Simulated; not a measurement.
# GdAl, relaxed from a CsCl-type start to space group P4/mmm (read at 0.02 Å)

Level of theory: DFT, PBE+U (U_eff = 6 eV on Gd 4f), scalar-relativistic, collinear spin; plane waves to 420 eV with PAW datasets, Γ-centred 8×8×4 mesh, 0.05 eV Gaussian smearing. The datasets are the program's generated set soft_2.

```xyz
4
Lattice="3.6286 0.0000 0.0000 0.0000 3.6286 0.0000 0.0000 0.0000 7.3420" Properties=species:S:1:pos:R:3 pbc="T T T"
Gd    0.0000    0.0000    0.0000
Al    1.8143    1.8143    1.8355
Gd    0.0000    0.0000    3.6710
Al    1.8143    1.8143    5.5065
```

The cell came from substitution into a structure type; whether the compound takes it is for experiment to say.

Magnetic state: antiferromagnetic, site spin moments Gd 7.22, -7.22 μB.

The cell is relaxed to zero pressure at this level.

The cell has space group P4/mmm (read at 0.01 Å). In it the stress is -0.01, -0.01, 0.00, 0.00, 0.00, 0.00 GPa and the largest force component 0.000 eV/Å. Each change below starts from this cell, without further relaxation. Stress is in GPa, positive in compression, in the order xx, yy, zz, yz, xz, xy; energies are counted from the cell above and are free energies with the smearing's entropy, which match forces and stress in a metal.

Task: What happens when atom 3 (Gd) is moved by 0.12 Å along x?

Result: The energy changes by 26.9 meV per cell, and the force on it along the shift is -0.451 eV/Å (−F/u = 3.76 eV/Å²). Stress: 0.07, 0.11, 0.16, 0.00, 0.00, 0.00.
```tsv
atom	Fx (eV/Å)	Fy	Fz
Gd1	0.009	0.000	0.000
Al2	0.221	0.000	-0.028
Gd3	-0.451	0.000	0.000
Al4	0.221	0.000	0.028
```
In a harmonic crystal the energy would rise by −½F·u = ½ × 3.76 × 0.12² eV = 27.0 meV, which matches.

Task: What stress follows from an engineering strain of 1 % in zz, atoms carried along?

Result: -0.50, -0.50, -0.74, 0.00, 0.00, 0.00 GPa; the energy changes by 2.3 meV per cell.
The change of the stress over the strain gives a clamped-atom stiffness of about 75 GPa for this component, a secant value that lies under the elastic constant in tension and over it in compression, by several per cent for each per cent of strain.
In a harmonic crystal the energy would rise by V(½Cε² − σ₀ε), with σ₀ the stress of the unstrained cell, = 2.2 meV, which matches.

Task: All atoms and the cell are disturbed at random:
```
CELL_PARAMETERS angstrom
3.62696 0.00214 -0.02162
0.00214 3.62931 0.03204
-0.04375 0.06483 7.42919
ATOMIC_POSITIONS crystal
Gd 0.01143 0.92503 0.01508
Al 0.42794 0.48791 0.22971
Gd 0.01255 0.02264 0.49294
Al 0.54808 0.56441 0.76228
```
Give the energy change, the stress and the forces.

Result: 773.3 meV per cell; stress 2.24, 1.94, 2.97, -1.52, 2.40, -0.40 GPa. Spin moments: Gd 7.10, -7.20 μB.
```
atom  Fx (eV/Å)      Fy      Fz
 Gd1     -0.700   1.773  -0.934
 Al2      1.608  -0.611   1.138
 Gd3     -0.292  -0.034   0.446
 Al4     -0.615  -1.128  -0.650
```

These numbers lack spin–orbit coupling. The run wasn't fully tested for a lower electronic state. Site moments are of spin, integrated over atomic spheres.

Timing: 4 timed runs behind this (inputs of 4 atoms) needed 25 to 89 s of wall time each, on 2 threads of Arm Neoverse V2. Launch command: `dft run input.yaml --threads 2 --pin off --max-ram 2662MiB --backend cpu --events-out ev --progress --plain --runs-dir out`. The hosts were shared, and the program was a development build.
